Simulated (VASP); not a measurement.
# Ta: relaxation of the cell

Ta, Fm-3m (no. 225), 1 atom in the cell. PBEsol; PAW potentials Ta_sv_GW (PBE set).

What the run is for: choice of potentials; Relaxation passes: 2.

## Input

INCAR.step1:
```
SYSTEM = Ta
GGA      = PS             ! functional
ISMEAR   = 1              ! smearing method
SIGMA    = 0.1            ! smearing width, eV
LWAVE    = .False.        ! write WAVECAR
LCHARG   = .False.        ! write CHGCAR
NSW      = 60             ! ionic steps
PREC     = Accurate       ! precision mode
LASPH    = .True.         ! aspherical terms in the spheres
LREAL    = .False.        ! projectors in reciprocal space
ALGO     = Normal         ! electronic algorithm
EDIFF    = 1E-7           ! SCF threshold, eV
NELM     = 120            ! most SCF steps
GGA_COMPAT= .False.      
IBRION   = 2              ! ionic algorithm
ISIF     = 3              ! what is computed and relaxed
EDIFFG   = -0.005         ! ionic threshold
NELMIN   = 4            
ENCUT    = 500            ! plane-wave cutoff, eV
```

INCAR.step3, as INCAR.step1 but for:
```
- NSW = 60
- IBRION = 2
- ISIF = 3
- EDIFFG = -0.005
- NELMIN = 4
+ ISIF = 2
```

KPOINTS:
```
k-points
0
Gamma
  13 13 13
```

POSCAR.step1:
```
Ta
1.0
    0.0000000000      2.1100000000      2.1100000000
    2.1100000000      0.0000000000      2.1100000000
    2.1100000000      2.1100000000      0.0000000000
Ta
1
Direct
    0.0000000000      0.0000000000      0.0000000000
```

Commands (each step's output is kept before the next begins):
```
cat potpaw_PBE.64/Ta_sv_GW/POTCAR > POTCAR
cp INCAR.step1 INCAR
cp POSCAR.step1 POSCAR
mpirun -np 1 vasp_std > vasp.out
cp CONTCAR POSCAR
mpirun -np 1 vasp_std > vasp.out
cp CONTCAR POSCAR
cp INCAR.step3 INCAR
mpirun -np 1 vasp_std > vasp.out
```

## Result

- Volume (A^3): 18.107
- Pressure left (GPa): 0.00
- Ionic steps: 7
- SCF steps in all: 96

Ionic steps, the passes one after another, each with its plane waves set up anew:

| Step | Energy (eV) | Volume (A^3/atom) | Pressure (GPa) | SCF steps |
|---|---|---|---|---|
| 1 | -14.78660 | 18.7879 | -7.06 | 17 |
| 2 | -14.70976 | 16.6248 | 20.96 | 14 |
| 3 | -14.80168 | 18.1446 | -0.27 | 10 |
| 4 | -14.80170 | 18.1227 | -0.01 | 8 |
| 5 | -14.79817 | 18.1227 | -0.18 | 16 |
| 6 | -14.79813 | 18.0705 | 0.43 | 9 |
| 7 | -14.79818 | 18.1073 | 0.01 | 7 |

The volume after each pass is 18.1227, 18.1073 A^3/atom.

VASP 6.6.1 took 49 s on 1 core (Intel Xeon 6975P-C (Granite Rapids)), a shared host.
